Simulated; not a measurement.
**LaCoO3 (perovskite): zero-pressure volume and bulk modulus with PBE + D3(BJ)**

An exercise on one series of results from a longer session: the logs are not shown, and one member is left open.

Computed with an electronic-structure code (DFT PBE + D3(BJ) with U = 3.3 eV on Co 3d, scalar-relativistic, plane waves, PAW, unless a step's input says otherwise).

1 further run of the same task is left out (set aside as unsound or not needed).

## The system as given

The structure is cubic, space group Pm-3m (No. 221). The conventional cell has a = 3.820 Å, b = 3.820 Å, c = 3.820 Å, α = 90.00°, β = 90.00°, γ = 90.00°. Around La (site symmetry m-3m) lie 12 O at 2.70 Å. Co (site symmetry m-3m) has 6 O at 1.91 Å as nearest neighbours. Around O (site symmetry 4/mmm) lie 2 Co at 1.91 Å and 4 La at 2.70 Å.

As a file:

```cif
data_structure
_symmetry_space_group_name_H-M 'Pm-3m'
_symmetry_Int_Tables_number 221
_cell_length_a 3.8200
_cell_length_b 3.8200
_cell_length_c 3.8200
_cell_angle_alpha 90.000
_cell_angle_beta 90.000
_cell_angle_gamma 90.000
_cell_volume 55.74
loop_
_atom_site_label
_atom_site_type_symbol
_atom_site_symmetry_multiplicity
_atom_site_Wyckoff_symbol
_atom_site_fract_x
_atom_site_fract_y
_atom_site_fract_z
_atom_site_occupancy
La1 La 1 a 0.00000 0.00000 0.00000 1
Co1 Co 1 b 0.50000 0.50000 0.50000 1
O1 O 3 c 0.00000 0.50000 0.50000 1
```

An earlier run at PBE+U (U_eff = 3.3 eV on Co 3d) left this cell at 11.149 Å³/atom and -0.07 GPa (6×6×6 mesh), gap on the mesh 0.64 eV, no moment left.

The first run:

input.yaml

```yaml
crystal:
  lattice:
    - [3.820000731, 0.0, 0.0]
    - [0.0, 3.820000731, 0.0]
    - [0.0, 0.0, 3.820000731]
  atoms:
    - { symbol: La, position: [0.0, 0.0, 0.0] }
    - { symbol: Co, position: [0.5, 0.5, 0.5], spin: 0.05 }
    - { symbol: O, position: [0.0, 0.5, 0.5] }
    - { symbol: O, position: [0.5, 0.5, 0.0] }
    - { symbol: O, position: [0.5, 0.0, 0.5] }
basis:
  ecutwfc: 420
  ecutrho_ratio: 4
kpoints:
  mp_grid: { grid: [6, 6, 6] }
hamiltonian:
  xc: pbe
  dispersion: d3bj
  hubbard: { sites: [{ species: Co, l: d, u_eff: 3.3 }] }
scf:
  occupations: { method: gaussian, width: 0.05 }
  lower_state_search: "off"
output:
  forces: true
  stress: true
  eigenvalues: true
  populations: true
  hubbard: { sites: [{ species: La, l: f }, { species: Co, l: d }] }
magnetization:
  spin_polarized: true
checkpoint:
  read: start.run
  write: ck
  compress: false
  write_wavefunctions: false
  write_every: 100000
```

start.run holds the state of a PBE+U run on this cell.

The run is started by

```bash
dft run input.yaml --threads 8 --pin off --max-ram 12288MiB --backend cpu --events-out ev --progress --plain --runs-dir out
```

Steps of the session up to this table: At the given cell; Stepping to 10.863 Å³/atom; Stepping to 10.931 Å³/atom; Volume × 0.98 of the new zero; Volume × 1.02 of the new zero; Volume × 0.96 of the new zero; Volume × 1.04 of the new zero.

One of the session's tables, all rows but one given; the rest of the session is left out.

It belongs to the step «Energy and pressure against volume». 

```
volume (Å³/atom)  energy (meV/atom)  pressure (GPa)
          10.494              12.02            9.14
          10.713               2.76            4.32
          10.931               0.00            0.00
          11.150                  ?               ?
          11.368              10.21           -7.33
```

Estimate the missing values for volume (Å³/atom) = 11.150.

Worked estimate for «energy (meV/atom)». A straight line through the neighbours (10.931, 0.00) and (11.368, 10.21) gives 0.00 + (10.21 − 0.00) × (11.150 − 10.931) / (11.368 − 10.931) = 5.12; a parabola fitted to 3 rows on both sides gives 2.49.

**Answer.** energy (meV/atom): 2.60; pressure (GPa): -3.87. In «energy (meV/atom)» the line misses by +2.52 and the parabola by -0.11.

To keep in mind: Warnings in the runs' records: seeded moment not kept, stability check not made.

Cost: 8 of the runs behind this (inputs of 5 atoms) needed 1 to 1.9 s of wall time each (median 1.8 s), on 8 threads of Arm Neoverse V2. Among them: PBE+U single point, 1.5 s. The hosts were shared, and the program was a development build.
